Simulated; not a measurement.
**Lu (sc type): a single-point run**

Wanted: a converged single-point run for Lu (sc type), and a check of what comes out.

Method: DFT, PBE, PAW with the program's default frozen-core files, scalar-relativistic.

## Step 1: The starting structure

Symmetry: Pm-3m, No. 221, cubic system. Conventional cell: a = 3.138 Å, b = 3.138 Å, c = 3.138 Å, α = 90.00°, β = 90.00°, γ = 90.00°. Lu (site symmetry m-3m) has 6 Lu at 3.14 Å as nearest neighbours.

Structure file:

```cif
data_structure
_symmetry_space_group_name_H-M 'P 1'
_symmetry_Int_Tables_number 1
_cell_length_a 3.1380
_cell_length_b 3.1380
_cell_length_c 3.1380
_cell_angle_alpha 90.000
_cell_angle_beta 90.000
_cell_angle_gamma 90.000
_cell_volume 30.90
loop_
_atom_site_label
_atom_site_type_symbol
_atom_site_fract_x
_atom_site_fract_y
_atom_site_fract_z
_atom_site_occupancy
Lu1 Lu 0.00000 0.00000 0.00000 1
```

## Step 2: The calculation

input.yaml

```yaml
crystal:
  lattice:
    - [3.1380053472, 0.0, 0.0]
    - [0.0, 3.1380053472, 0.0]
    - [0.0, 0.0, 3.1380053472]
  atoms:
    - { symbol: Lu, position: [0.0, 0.0, 0.0] }
kpoints:
  mp_grid: { grid: [1, 1, 1] }
scf:
  occupations: { method: fermi_dirac, width: 0.03 }
  max_iter: 50
hamiltonian:
  xc: pbe
  pseudopotentials: { kind: paw }
output:
  forces: true
  stress: true
  eigenvalues: true
  efg: { contact_densities: true }
```

The run is started by

```bash
dft run input.yaml --threads 1 --pin off --max-ram 2048MiB --backend cpu --events-out ev --progress --plain --runs-dir out
```

What happens when this is run?

The run converged and reported no error, with warnings (gradients without spin orbit). Convergence says nothing about whether the input makes sense.

The suspect setting: kpoints.mp_grid.grid is [1, 1, 1]. Band dispersion is ignored when only one k-point is used.

Run again and compare: set kpoints.mp_grid.grid to [13, 13, 13].

Of two timed runs behind this, the shorter took 1.3 s of wall time and the longer 2.6 s, on one thread of AMD EPYC 9R14 (Zen 4). The hosts were shared with other jobs. The program was a development build.
